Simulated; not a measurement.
A relaxation of cell and atoms of HfSeTe as a Janus 2H monolayer with the program, at the level LDA. It starts from the PBE minimum.

Input (YAML):
```yaml
crystal:
  lattice:
    - [3.8005712905, 0.0, 0.0]
    - [-1.9002856453, 3.2913912865, 0.0]
    - [0.0, 0.0, 31.6221494008]
  atoms:
    - { symbol: Hf, position: [0.3333333333, 0.6666666667, 0.288524115] }
    - { symbol: Se, position: [0.6666666667, 0.3333333333, 0.3381695331] }
    - { symbol: Te, position: [0.6666666667, 0.3333333333, 0.2271382549] }
  periodic: [true, true, false]
kpoints:
  mp_grid: { grid: [12, 12, 1] }
hamiltonian:
  xc: lda
scf:
  occupations: { method: fermi_dirac, width: 0.02 }
relax:
  f_tol: 0.005
  cell: {}
```

Run as `dft run input.yaml --threads 4 --pin off --max-ram 5529MiB --backend cpu --events-out ev --progress --plain --runs-dir out`. Wall time 71 s on 4 threads of Intel(R) Xeon(R) Processor @ 2.50GHz (Skylake/Cascade Lake) (shared host); peak host memory 0.82 GiB.

The log, with set-up remarks and timings taken out:
```
Functional definition: SPW92
Crystal: 3 atoms, lattice volume = 395.567 Å³
Basis set: ecut = 420 eV, 7773 PW (Γ)
Bands: 35, of which v1, the nominal top of the filled ones, is band 29 counted from 1 (28 counted from 0)
Symmetry: 6 space group operations
Space group: P3m1 (ITA 156)
k-points: 19 of 144 (time reversal used)
preconditioner: auto → Resta (q_TF=auto, 1.981 Å⁻¹)  ε∞=1.8  [σ=0.020 eV  ℏωp=10.2 eV]
SCF 1 converged in 10 iterations: F = -27689.808021 eV  dr2 = 2.42e-8
relax step 1: F+E_penalty+E_count = -27689.80802069 eV  max|allowed force component| = 6.076e-1 eV/Å  Δτ_max = 0.0000 Å  P = -3.433 N/m  Ω = 395.567 Å³
SCF 2 converged in 10 iterations: F = -27689.839246 eV  dr2 = 1.02e-8
relax step 2: F+E_penalty+E_count = -27689.83924636 eV  max|allowed force component| = 9.492e-1 eV/Å  Δτ_max = 0.0932 Å  P = +1.226 N/m  Ω = 374.000 Å³
SCF 3 converged in 8 iterations: F = -27689.900984 eV  dr2 = 2.34e-8
relax step 3: F+E_penalty+E_count = -27689.90098397 eV  max|allowed force component| = 9.217e-2 eV/Å  Δτ_max = 0.0829 Å  P = -0.079 N/m  Ω = 371.323 Å³
SCF 4 converged in 5 iterations: F = -27689.901513 eV  dr2 = 1.11e-7
relax step 4: F+E_penalty+E_count = -27689.90151279 eV  max|allowed force component| = 1.720e-2 eV/Å  Δτ_max = 0.0068 Å  P = +0.002 N/m  Ω = 371.731 Å³
SCF 5 converged in 5 iterations: F = -27689.901524 eV  dr2 = 1.11e-8
relax step 5: F+E_penalty+E_count = -27689.90152376 eV  max|allowed force component| = 1.542e-3 eV/Å  Δτ_max = 0.0015 Å  P = +0.000 N/m  Ω = 371.917 Å³
SCF 6 converged in 8 iterations: F = -27689.900502 eV  dr2 = 5.85e-13
relax step 6: F+E_penalty+E_count = -27689.90050206 eV  max|allowed force component| = 1.697e-3 eV/Å  Δτ_max = 0.0000 Å  P = -0.002 N/m  Ω = 371.917 Å³  (SCF on a basis re-selected at this cell)
SCF converged after 8 iterations
Free energy (F): -27689.900502 eV
Internal energy: -27689.899431 eV  (E = F + TS)
E sigma→0 (E₀):  -27689.899967 eV
Entropy (-TS):   -0.001071 eV (-0.357 meV/atom)
Fermi energy:    -5.502068 eV
--- Forces (eV/Å), atoms counted from 1 ---
  atom   1  Hf      0.00000      0.00000    -0.00155
  atom   2  Se      0.00000      0.00000      0.00178
  atom   3  Te      0.00000      0.00000      0.00002
--- 2D stress c σ (N/m, compression-positive) ---
       -0.002020       0.000000       0.000000
        0.000000      -0.002020       0.000000
        0.000000       0.000000       0.000000
  P = ½ c Tr σ = -0.0020 N/m
--- Relaxed structure (5 steps of the walk, 5 accepted, 1 SCFs on fresh bases) ---
  F+E_penalty+E_count = -27689.90050206 eV   max|allowed force component| = 1.697e-3 eV/Å
  cell:  # Å, volume = 371.9173 Å³
    - [3.685209, 0.000000, 0.000000]
    - [-1.842605, 3.191485, 0.000000]
    - [0.000000, 0.000000, 31.622149]
  atoms:
    - { symbol: Hf, position: [0.333333, 0.666667, 0.288705] }
    - { symbol: Se, position: [0.666667, 0.333333, 0.337630] }
    - { symbol: Te, position: [0.666667, 0.333333, 0.227497] }
```

In 5 steps the area changed by -6.0 %; between the first SCF and the last, each on a basis chosen for its cell, the energy fell by 30.8 meV an atom. At the end: in-plane lattice: a = 3.685 Å, b = 3.685 Å, γ = 120.0°; thickness between the outer nuclei 3.48 Å. Hf is surrounded by 3 Se at 2.63 Å and 3 Te at 2.88 Å; Se is surrounded by 3 Hf at 2.63 Å; Te is surrounded by 3 Hf at 2.88 Å.

Spin-unpolarised throughout. Whether this structure exists isn't addressed.
